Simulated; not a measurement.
Equation of state of CsH

```cif
data_structure
_symmetry_space_group_name_H-M 'F-43m'
_symmetry_Int_Tables_number 216
_cell_length_a 6.9996
_cell_length_b 6.9996
_cell_length_c 6.9996
_cell_angle_alpha 90.000
_cell_angle_beta 90.000
_cell_angle_gamma 90.000
_cell_volume 342.94
loop_
_atom_site_label
_atom_site_type_symbol
_atom_site_symmetry_multiplicity
_atom_site_Wyckoff_symbol
_atom_site_fract_x
_atom_site_fract_y
_atom_site_fract_z
_atom_site_occupancy
Cs1 Cs 4 a 0.00000 0.00000 0.00000 1
H1 H 4 d 0.25000 0.25000 0.75000 1
```

The runs use the primitive cell with vectors (0.000, 3.500, 3.500), (3.500, 0.000, 3.500), (3.500, 3.500, 0.000) Å, to which the k mesh refers.

The cell was built from the zincblende type and relaxed in the same program, and has space group F-43m; it needn't be a known or the stable phase.

Spin–orbit coupling is left out, though it moves levels of the heavy atoms by tenths of an eV or more.

Methods: DFT, PBE, all-electron LAPW, scalar-relativistic; DFT, PBE, PAW with the program's default frozen-core files, scalar-relativistic.

For LAPW: a Γ-centred 11×11×11 k mesh, Fermi–Dirac smearing of 0.05 eV, basis error target 0.5 meV/atom, no spin polarisation. PAW takes a cutoff of 420 eV at this cell. The runs share mesh, smearing and spin set-up. Plane-wave (PAW) pressures include the program's estimate of the Pulay term.

The cell above is scaled evenly, with fractional coordinates and shape held.

```csv
V/V(cell),V (Å³/atom),"P, LAPW (GPa)","P, PAW (GPa)","gap on the k mesh, LAPW (eV)"
0.9405,40.316,0.44,0.44,2.85
0.9800,42.010,0.14,0.14,2.88
1.0000,42.867,0.00,0.00,2.89
1.0200,43.724,-0.12,-0.12,2.90
1.0600,45.439,?,?,?
```

(1) Fill in the row V/V(cell) = 1.0600.

(2) What do Birch–Murnaghan fits to the pressures give?

## Answers

(1) P, LAPW (GPa) = -0.34, P, PAW (GPa) = -0.34, gap on the k mesh, LAPW (eV) = 2.91.

(2) LAPW: V0 = 42.88 Å³/atom, B0 = 6 GPa, B0′ = 3.6; PAW: V0 = 42.88 Å³/atom, B0 = 6 GPa, B0′ = 3.6.

Timing: 10 timed runs behind this (inputs of 2 atoms) needed 6.2 to 27 s of wall time each (median 11 s), on one thread of Intel Xeon Platinum 8259CL (Skylake/Cascade Lake). Launch command: `dft run input.yaml --threads 1 --pin off --max-ram 2048MiB --backend cpu --events-out ev --progress --plain --runs-dir out`. The hosts were shared, so the times are rough. The program was a development build.
